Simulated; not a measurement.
## CePt: settings compared

Input:

```yaml
crystal:
  lattice:
    - [3.895727, 0.0, 0.0]
    - [-1.947863, 3.3738, 0.0]
    - [-1.947863, 1.1246, 6.546945]
  atoms:
    - { symbol: Pt, position: [0.37, 0.63, 0.11] }
    - { symbol: Pt, position: [0.63, 0.37, 0.89] }
    - { symbol: Ce, position: [0.098, 0.902, 0.294] }
    - { symbol: Ce, position: [0.902, 0.098, 0.706] }
  symmetry: { tolerance: 0.0003 }
kpoints:
  mp_grid: { grid: [5, 5, 5], shift: [0, 0, 0] }
magnetization:
  spin_polarized: false
scf:
  occupations: { method: fermi_dirac, width: 0.0148 }
hamiltonian:
  pseudopotentials: { kind: paw }
  xc: pbe
basis:
  ecutwfc: 420
output:
  forces: true
  stress: true
  eigenvalues: true
```

Launch command:

```bash
dft run input.yaml --threads 1 --pin off --max-ram 2560MiB --backend cpu --events-out ev --progress --plain --runs-dir out
```

Origin of the cell: a known structure type with other elements, at an estimated volume, so it need not be a known compound.

Output of this run (shortened):

```
band count auto-derived: 49 (N_el = 60.0; filled up to band 30; 36 by the electrons, moments and atoms)
Pseudopotentials: kind: paw
Pseudopotential: Pt, paw, valence charge 18, recommended cutoff 420 eV (normal), Pt.paw
Pseudopotential: Ce, paw, valence charge 12, recommended cutoff 420 eV (normal), Ce.paw
Functional definition: PBE
  exchange = pbe_x(kappa = kappa, mu = beta*pi^2/3)
  correlation = pbe_c(beta = beta)
Crystal: 4 atoms, lattice volume = 86.049 Å³
Basis set: ecut = 420 eV, 1725 PW (Γ), exchange–correlation on 54×54×96 points (8 copies of the dense FFT grid, shifted against one another)
Bands: 49, of which v1, the nominal top of the filled ones, is band 30 counted from 1 (29 counted from 0)
Symmetry: 12 space group operations
Space group: R-3m (ITA 166), of the structure as read, at distance tolerance 1.3e-3 Å
[… 5 lines left out …]
Initial density: superposition of atomic densities (neutral atoms: chi_scale 0, normalization atom), corrected by the library's trained network
Functional: x = pbe(κ = 0.804, μ = 0.219515), c = pbe(β = 0.066725)
SCF iter   1: F=—  HF=-38197.383248 eV  Δρ=1.48e-2  dr2=5.07e-1  defer=5
SCF iter   2: F=—  HF=-38197.356167 eV  Δρ=8.05e-3  dr2=1.56e-1  defer=56
SCF iter   3: F=—  HF=-38197.344436 eV  Δρ=1.79e-3  dr2=6.45e-3  defer=72
SCF iter   4: F=—  HF=-38197.343843 eV  Δρ=8.44e-4  dr2=5.86e-4  defer=72
SCF iter   5: F=—  HF=-38197.343636 eV  Δρ=2.45e-4  dr2=8.41e-5  defer=72
SCF iter   6: F=—  HF=-38197.343633 eV  Δρ=6.16e-5  dr2=6.63e-6  defer=72
SCF iter   7: F=—  HF=-38197.343633 eV  Δρ=1.25e-5  dr2=2.27e-7  defer=72
SCF iter   8: F=-38197.343633 eV  HF=-38197.343633 eV  Δρ=3.55e-6  dr2=1.56e-8
SCF 1 converged in 8 iterations: F = -38197.343633 eV  dr2 = 1.56e-8
SCF converged after 8 iterations
Free energy (F): -38197.343633 eV
Harris-Foulkes:  -38197.343633 eV  (|F-HF|=3.92e-9)
Internal energy: -38197.336826 eV  (E = F + TS)
E sigma→0 (E₀):  -38197.340229 eV
Entropy (-TS):   -0.006807 eV (-1.702 meV/atom)
Fermi energy:    18.600150 eV
--- Per-component energies (eV) ---
  E_band       = -381.602141
  E_kinetic    = 2050.547484
  E_local      = -6021.352261  (includes V_loc(G=0)·N_el)
  E_nonlocal   = 314.829179
  E_hartree    = 2451.989710
  E_xc         = -981.766732
  E_vxc        = -1116.972673  (∫ρ·V_xc dr)
  E_paw        = -29867.447822  (= ΣΔE_a)
  E_vpaw       = -512.632568  (= ΣTr[D̂ρ^β])
  E_aug_tail   = 0.000381  (compensation charges beyond the density's cutoff)
  E_ewald      = -6144.136765
  E_smearing   = -0.006807  (= −TS)
  Σ components = -38197.343633   (vs F -38197.343633, Δ=0.00e0)
--- Forces (eV/Å), atoms counted from 1 ---
  atom   1  Pt    -0.000000     0.000000    -2.047648
  atom   2  Pt     0.000000    -0.000000     2.047648
  atom   3  Ce     0.000000    -0.000000     3.441400
  atom   4  Ce    -0.000000     0.000000    -3.441400
  max |Σ_I F_I| component: 1.85e-17 eV/Å
--- Stress (GPa, compression-positive) ---
       32.116817      -0.000000      -0.000000
       -0.000000      32.116817       0.000000
       -0.000000       0.000000      26.851908
  P = ⅓ Tr σ = 30.3618 GPa (303.618 kbar)
```

The same input was run again with these changes:

1. `basis.xc_grid` default → 2; `scf.algorithm` default → density_mixing; `hamiltonian.xc` pbe → pbesol
2. `basis.ecutrho_ratio` default → 12; `kpoints.mp_grid.grid` [5, 5, 5] → [8, 8, 8]; `hamiltonian.hubbard` default → { sites: [{ species: Pt, l: d, u_eff: 8.0 }], double_counting: fll }
3. `magnetization` { spin_polarized: false } → { spin_polarized: true, spin_orbit: true }; `hamiltonian.pseudopotentials` { kind: paw } → { kind: nc }; `scf.max_iter` default → 80; typed moments: none

```json
{"run": "base", "end": "converged", "SCF iterations": "8", "P (GPa)": "30.36", "max force component (eV/Å)": "3.441", "moment (μB)": "–", "ΔE(σ→0) (meV/atom)": "0"}
{"run": "1", "end": "converged", "SCF iterations": "8", "P (GPa)": "24.21", "max force component (eV/Å)": "3.046", "moment (μB)": "–", "ΔE(σ→0) (meV/atom)": "–"}
{"run": "2", "end": "converged", "SCF iterations": "14", "P (GPa)": "37.97", "max force component (eV/Å)": "4.478", "moment (μB)": "–", "ΔE(σ→0) (meV/atom)": "–"}
{"run": "3", "end": "input refused", "SCF iterations": "0", "P (GPa)": "–", "max force component (eV/Å)": "–", "moment (μB)": "–", "ΔE(σ→0) (meV/atom)": "–"}
```

Energies are compared only where functional, datasets, charge and starting cell are the same.

Caveats of the base run: f shells without a U or exact exchange are poorly placed; no spin polarisation, so a magnetic state may lie lower; no spin-orbit coupling, though heavy elements are present; the given cell is far from equilibrium, with atoms too close or a volume far off; the k mesh is coarse if the cell is a metal.

The base run ran for 5.5 s of wall time on 1 CPU thread(s) of a shared host, from the program's own first density.
